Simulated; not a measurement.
**Two states of NiF2**

```
CELL_PARAMETERS angstrom
4.76371 0.00000 0.00000
0.00000 4.76371 0.00000
0.00000 0.00000 3.13143
ATOMIC_POSITIONS crystal
Ni 0.00000 0.00000 0.00000
Ni 0.50000 0.50000 0.50000
F 0.30400 0.30400 0.00000
F 0.69600 0.69600 0.00000
F 0.80400 0.19600 0.50000
F 0.19600 0.80400 0.50000
```

Single point with PBE. Cutoff 420 eV, PAW datasets, 5×5×8 Γ-centred k mesh, fermi-dirac filling (width 0.1 eV).

State A: Ni1 up, Ni2 down (collinear spin). State B: Ni1 up, Ni2 up (collinear spin).

**Question.** Which state is lower, and how do they differ?

**Answer.** State A is lower by 18.6 meV an atom at zero smearing.

| state | free energy (meV/atom) | largest moment in a small sphere (μB) | net moment (μB/cell) | gap on mesh (eV) | pressure (GPa) | largest force (eV/Å) |
| --- | --- | --- | --- | --- | --- | --- |
| A | 0.0 | 1.62 | 0.00 | 1.36 | -3.1 | 0.02 |
| B | 18.4 | 1.68 | 4.00 | 0.78 | -2.5 | 0.06 |

Origin: a known structure type with other elements, at an estimated volume, so it need not be a known compound. Caveats: gaps of Fe, Co and Ni magnets come out low on these datasets; an odd or shifted mesh can miss the band edges, so this level's true gap may be smaller.

Of two timed runs behind this (inputs of 6 atoms), the shorter needed 46 s of wall time and the longer 59 s, on one thread (processor not recorded). The program was a development build.
